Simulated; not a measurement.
**Bi started on a N site in zincblende AlN, 64 atoms, charge −1**

All numbers below come from an electronic-structure code, DFT, PBEsol, PAW, plane waves.

Command:

```sh
dft run in.yaml --threads 8 --pin off --max-ram 118750MiB --runs-dir r --events-out ev --progress --plain --backend cuda --devices 0, --max-vram 170GiB
```

The input less its lattice and atoms (starting moments on atoms near the defect: 1 μB in all):

```yaml
crystal:
  symmetry: { detect: false }
kpoints:
  mp_grid: { grid: [1, 1, 1], shift: [0.25, 0.25, 0.25] }
hamiltonian:
  xc: pbesol
total_charge: -1
magnetization:
  spin_polarized: true
scf:
  occupations: { method: fermi_dirac, width: 0.01 }
relax:
  f_tol: 0.03
  max_steps: 80
  escape_saddle: false
  adjacent_minimum: "off"
output:
  forces: true
  eigenvalues: true
  populations: true
  charged_corrections: { epsilon: 8.5 }
```

Start:

```xyz
64
Lattice="8.7554 0.0000 0.0000 0.0000 8.7554 0.0000 0.0000 0.0000 8.7554" Properties=species:S:1:pos:R:3 pbc="T T T"
Al    8.7539    0.0106    8.7534
Al    0.0045    8.7323    4.3426
Al    0.0384    4.3851    8.7531
Al    0.0271    4.3706    4.3753
Al    4.3849    8.7529    8.7410
Al    4.4012    8.7267    4.4186
Al    4.3806    4.4219    8.7509
Al    4.3654    4.3604    4.3524
Al    2.1845    2.1835    0.0386
Al    2.1600    2.1886    4.3830
Al    2.1695    6.5657    8.7344
Al    2.1806    6.6003    4.3372
Al    6.5549    2.2093    0.0008
Al    6.5552    2.1898    4.3585
Al    6.5488    6.5780    0.0116
Al    6.5544    6.5943    4.3806
Al    2.1693    8.7528    2.1652
Al    2.1763    8.7510    6.5656
Al    2.1942    4.3634    2.1718
Al    2.1949    4.3939    6.5607
Al    6.5601    0.0030    2.1555
Al    6.5654    8.7531    6.5769
Al    6.5519    4.3708    2.1688
Al    6.5596    4.3836    6.5670
Al    0.0295    2.1639    2.1448
Al    0.0205    2.1732    6.5762
Al    8.7511    6.5827    2.1795
Al    0.0265    6.5617    6.5865
Al    4.3613    2.1582    2.1983
Al    4.3693    2.1713    6.5592
Al    4.3895    6.5900    2.1648
Al    4.3735    6.5369    6.5729
N     1.0875    1.0497    1.0913
N     1.0808    1.1276    5.4381
N     1.1047    5.4889    1.1072
N     1.1058    5.4948    5.4582
N     5.4806    1.0719    1.0649
N     5.4682    1.0826    5.4740
N     5.4594    5.4378    1.0470
N     3.2879    3.3075    1.1122
N     3.2604    3.3011    5.4837
N     3.3023    7.6541    1.0860
N     3.2655    7.6329    5.4802
N     7.6804    3.3149    1.0786
N     7.6704    3.2940    5.5059
N     7.6572    7.6541    1.0895
N     7.6646    7.6612    5.4679
N     3.2946    1.0905    3.3088
N     3.2781    1.0897    7.6589
N     3.2600    5.4789    3.2694
N     3.2682    5.4965    7.6701
N     7.6734    1.0841    3.2820
N     7.7018    1.0719    7.6464
N     7.6379    5.4788    3.2695
N     7.6936    5.4898    7.6385
N     1.1058    3.2957    3.3012
N     1.0976    3.2814    7.6580
N     1.0779    7.6586    3.2957
N     1.1108    7.6612    7.6458
N     5.4296    3.2838    3.2749
N     5.4788    3.2776    7.6326
N     5.4810    7.6934    3.3168
N     5.4547    7.6633    7.6186
Bi    5.4846    5.4678    5.4938
```

Steps:

| step | energy less the first (eV) | largest force component (eV/Å) |
| --- | --- | --- |
| start | 0.000 | 13.573 |
| 1 | -11.212 | 5.767 |
| 2 | -16.354 | 1.412 |
| 3 | -17.084 | 0.420 |
| 4 | -17.161 | 0.157 |
| 5 | -17.173 | 0.017 |

A structure on the way, about -16.35 eV from the start:

```xyz
64
Lattice="8.7554 0.0000 0.0000 0.0000 8.7554 0.0000 0.0000 0.0000 8.7554" Properties=species:S:1:pos:R:3 pbc="T T T"
Al    8.7450    8.7517    8.7454
Al    0.0174    0.0134    4.3442
Al    0.0320    4.3641    0.0175
Al    0.0002    4.3646    4.3647
Al    4.3592    0.0217    0.0078
Al    4.3751    8.7414    4.3814
Al    4.3661    4.3824    8.7508
Al    4.1444    4.1516    4.1498
Al    2.1977    2.1950    8.7542
Al    2.1564    2.1666    4.3596
Al    2.1625    6.5858    0.0131
Al    2.1934    6.5885    4.3485
Al    6.5822    2.1772    0.0156
Al    6.5797    2.1971    4.3589
Al    6.5770    6.5786    8.7445
Al    6.7887    6.7982    4.1613
Al    2.1947    8.7450    2.1844
Al    2.1649    0.0164    6.5778
Al    2.1727    4.3568    2.1595
Al    2.1970    4.3694    6.5646
Al    6.5841    0.0231    2.1553
Al    6.5838    8.7500    6.5769
Al    6.5779    4.3629    2.1845
Al    6.7918    4.1607    6.7884
Al    8.7533    2.1884    2.1778
Al    0.0255    2.1644    6.5811
Al    0.0115    6.5888    2.1623
Al    0.0017    6.5756    6.5756
Al    4.3480    2.1542    2.1706
Al    4.3606    2.1879    6.5704
Al    4.3621    6.5870    2.1849
Al    4.1516    6.7709    6.7817
N     1.0942    1.0792    1.0941
N     1.0911    1.1031    5.4589
N     1.0976    5.4831    1.0971
N     1.0985    5.4805    5.4635
N     5.4770    1.0873    1.0797
N     5.4721    1.0923    5.4722
N     5.4688    5.4629    1.0724
N     3.2785    3.2832    1.0922
N     3.2171    3.2272    5.4763
N     3.2895    7.6681    1.0930
N     3.2218    7.7109    5.4725
N     7.6723    3.2872    1.0901
N     7.7217    3.2304    5.4828
N     7.6599    7.6644    1.0828
N     7.7227    7.7245    5.4705
N     3.2809    1.0869    3.2840
N     3.2746    1.0992    7.6611
N     3.2202    5.4771    3.2178
N     3.2181    5.4760    7.7239
N     7.6689    1.1008    3.2715
N     7.6826    1.0829    7.6624
N     7.7084    5.4766    3.2157
N     7.7347    5.4807    7.7082
N     1.0917    3.2839    3.2780
N     1.1022    3.2794    7.6659
N     1.0949    7.6674    3.2773
N     1.0952    7.6676    7.6603
N     5.4597    3.2242    3.2190
N     5.4737    3.2246    7.7093
N     5.4759    7.7313    3.2343
N     5.4668    7.7197    7.6987
Bi    5.4718    5.4621    5.4572
```

End:

```
Al N Bi
1.0
     8.75544    0.00000    0.00000
     0.00000    8.75544    0.00000
     0.00000    0.00000    8.75544
Al N Bi
32 31 1
Direct
  0.99970 0.99978 0.99914
  0.00526 0.00531 0.49675
  0.00531 0.49741 0.00473
  0.99978 0.49952 0.49891
  0.49735 0.00536 0.00471
  0.49951 0.99980 0.49894
  0.49950 0.49957 0.99921
  0.46713 0.46716 0.46657
  0.25013 0.25021 0.99914
  0.24464 0.24471 0.49692
  0.24444 0.75228 0.00472
  0.25034 0.75065 0.49873
  0.75220 0.24455 0.00474
  0.75058 0.25041 0.49876
  0.75047 0.75055 0.99862
  0.78272 0.78282 0.46630
  0.25015 0.99974 0.24956
  0.24446 0.00533 0.75166
  0.24469 0.49755 0.24408
  0.25032 0.49939 0.74999
  0.75222 0.00531 0.24390
  0.75048 0.99927 0.74995
  0.75059 0.49939 0.24977
  0.78273 0.46686 0.78218
  0.99970 0.25020 0.24956
  0.00530 0.24451 0.75166
  0.00523 0.75229 0.24391
  0.99923 0.75053 0.74995
  0.49748 0.24470 0.24411
  0.49935 0.25039 0.75002
  0.49934 0.75066 0.24976
  0.46682 0.78274 0.78215
  0.12511 0.12515 0.12457
  0.12502 0.12508 0.62445
  0.12502 0.62514 0.12449
  0.12513 0.62528 0.62464
  0.62507 0.12507 0.12446
  0.62521 0.12521 0.62465
  0.62521 0.62525 0.12453
  0.37391 0.37397 0.12376
  0.36407 0.36415 0.62498
  0.37371 0.87637 0.12531
  0.36408 0.88638 0.62426
  0.87631 0.37375 0.12531
  0.88635 0.36415 0.62429
  0.87626 0.87632 0.12366
  0.88592 0.88601 0.62455
  0.37392 0.12441 0.37333
  0.37366 0.12593 0.87575
  0.36410 0.62558 0.36352
  0.36406 0.62487 0.88579
  0.87631 0.12595 0.37310
  0.87631 0.12432 0.87574
  0.88630 0.62487 0.36352
  0.88596 0.62513 0.88536
  0.12437 0.37399 0.37333
  0.12586 0.37373 0.87577
  0.12587 0.87636 0.37311
  0.12429 0.87635 0.87573
  0.62551 0.36415 0.36351
  0.62483 0.36412 0.88578
  0.62481 0.88641 0.36355
  0.62504 0.88601 0.88534
  0.62502 0.62502 0.62442
```

Self-consistency was reached.

Time: 4.9 s of wall time on one NVIDIA GB200 with 8 processor threads, on a host shared with other runs; peak host memory 1.8 GiB.

(1) How much energy did the relaxation gain, and which atom moved most?

The moment started at 1 μB and ended at 1.0 μB; no other spin state is shown. The one k point has no symmetry partners, which can distort the end along one axis.

Answers

(1) 17.17 eV in 5 steps, from a start with small random displacements; atom 32 (Al) moved 0.51 Å, the median atom 0.05 Å (drift of the whole cell removed).
